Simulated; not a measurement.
A crystal relaxed with r2SCAN in a PAW code has space group P4/mmm (No. 123) and a = 3.892 Å, c = 7.795 Å.

| atom | site | x | y | z |
| --- | --- | --- | --- | --- |
| Pb | 1a | 0.0000 | 0.0000 | 0.0000 |
| Ti | 2h | 0.5000 | 0.5000 | 0.2554 |
| Xx | 4i | 0.0000 | 0.5000 | 0.2612 |
| Xx | 1c | 0.5000 | 0.5000 | 0.0000 |
| Ca | 1b | 0.0000 | 0.0000 | 0.5000 |
| Xx | 1d | 0.5000 | 0.5000 | 0.5000 |

With r2SCAN the valence top lies at A and the conduction bottom at Γ, 2.33 eV higher; the smallest vertical gap, at X, is 2.47 eV. A second conduction valley, at Z, lies only 1 meV higher, so their order isn't settled. With HSE06 the valence top lies at R and the conduction bottom at Γ, 3.29 eV higher; the smallest vertical gap, at X, is 3.45 eV. A second conduction valley, at Z, lies only 3 meV higher, so their order isn't settled. Meshes: r2SCAN 6×6×4, HSE06 4×4×2. r2SCAN's ε∞ is 6.6 along x and y, 6.4 along z.

Q: Which element is Xx?
A. Se
B. O
C. S
D. Te

A: B. Xx is O: a 10-atom cell of CaTi₂PbO₆ built on the cubic perovskite structure (relaxed group P4/mmm). Pb is surrounded by 12 O at 2.75–2.82 Å; Ti is surrounded by 6 O at 1.91–1.99 Å; O is surrounded by 2 Ti at 1.95 Å and 2 Ca at 2.69 Å and 2 Pb at 2.82 Å; O is surrounded by 2 Ti at 1.99 Å and 4 Pb at 2.75 Å; Ca is surrounded by 12 O at 2.69–2.75 Å; O is surrounded by 2 Ti at 1.91 Å and 4 Ca at 2.75 Å.

The cell comes from a prototype generator: it can be a known phase or a hypothetical one. Spin polarisation is off.

Spin-orbit coupling is left out; in compounds of Pb, Bi, Tl or Hg it can lower a gap by up to about 1 eV, split its edges or invert the bands.

The meshes of the hybrids are coarse, so their gaps aren't converged to the digits shown.

Timing: 7 timed runs behind this (inputs of 10 atoms) needed 8.2 s to 2.8 min of wall time each (median 56 s), on 4 threads of Arm Neoverse V1. Among them: r2SCAN single point, 10 s; r2SCAN relaxation, 40 s; HSE06 single point, 78 s. Launch command: `dft run input.yaml --threads 4 --pin off --max-ram 6451MiB --backend cpu --events-out ev --progress --plain --runs-dir out`. This isn't a like-for-like benchmark. The hosts were shared, so the times are rough. The program was a development build.
